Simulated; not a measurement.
Method: DFT PBE, scalar-relativistic, plane waves, PAW. All cells share a 420 eV cutoff and Γ-centred k meshes spaced at most about 0.3 Å⁻¹ (2π included). No spin polarisation.

These are static total energies at zero pressure.

Two forms of ZnCdS2 were relaxed alike.

A.

```cif
data_structure
_symmetry_space_group_name_H-M 'P6_3mc'
_symmetry_Int_Tables_number 186
_cell_length_a 4.0056
_cell_length_b 4.0056
_cell_length_c 13.2486
_cell_angle_alpha 90.000
_cell_angle_beta 90.000
_cell_angle_gamma 120.000
_cell_volume 184.09
loop_
_atom_site_label
_atom_site_type_symbol
_atom_site_symmetry_multiplicity
_atom_site_Wyckoff_symbol
_atom_site_fract_x
_atom_site_fract_y
_atom_site_fract_z
_atom_site_occupancy
Zn1 Zn 2 b 0.33333 0.66667 0.24979 1
Cd1 Cd 2 a 0.00000 0.00000 0.00263 1
S1 S 2 a 0.00000 0.00000 0.19539 1
S2 S 2 b 0.33333 0.66667 0.42719 1
```

B.

```cif
data_structure
_symmetry_space_group_name_H-M 'I-42d'
_symmetry_Int_Tables_number 122
_cell_length_a 5.7055
_cell_length_b 5.7055
_cell_length_c 11.2452
_cell_angle_alpha 90.000
_cell_angle_beta 90.000
_cell_angle_gamma 90.000
_cell_volume 366.07
loop_
_atom_site_label
_atom_site_type_symbol
_atom_site_symmetry_multiplicity
_atom_site_Wyckoff_symbol
_atom_site_fract_x
_atom_site_fract_y
_atom_site_fract_z
_atom_site_occupancy
Zn1 Zn 4 a 0.00000 0.00000 0.00000 1
Cd1 Cd 4 b 0.50000 0.50000 0.00000 1
S1 S 8 d 0.75000 0.72062 0.37500 1
```

Question: Which is lower in energy, and by how much?

Answer: B is lower, by 25 meV/atom. A has space group P6_3mc (No. 186), 23.0 Å³/atom and a gap of 1.29 eV on its mesh; B has the chalcopyrite type, space group I-42d (No. 122), 22.9 Å³/atom and a gap of 1.42 eV. In A, Zn is surrounded by 4 S at 2.35–2.42 Å; Cd is surrounded by 4 S at 2.52–2.55 Å; S on its first site is surrounded by 3 Zn at 2.42 Å and 1 Cd at 2.55 Å; 1 more site not described. In B, Zn is surrounded by 4 S at 2.37 Å; Cd has 4 S at 2.56 Å; around S lie 2 Zn at 2.37 Å and 2 Cd at 2.56 Å. Both come from invented guesses.

Kohn–Sham gaps at this level usually fall short of measured ones. Cells relaxed within their symmetry can be saddle points.
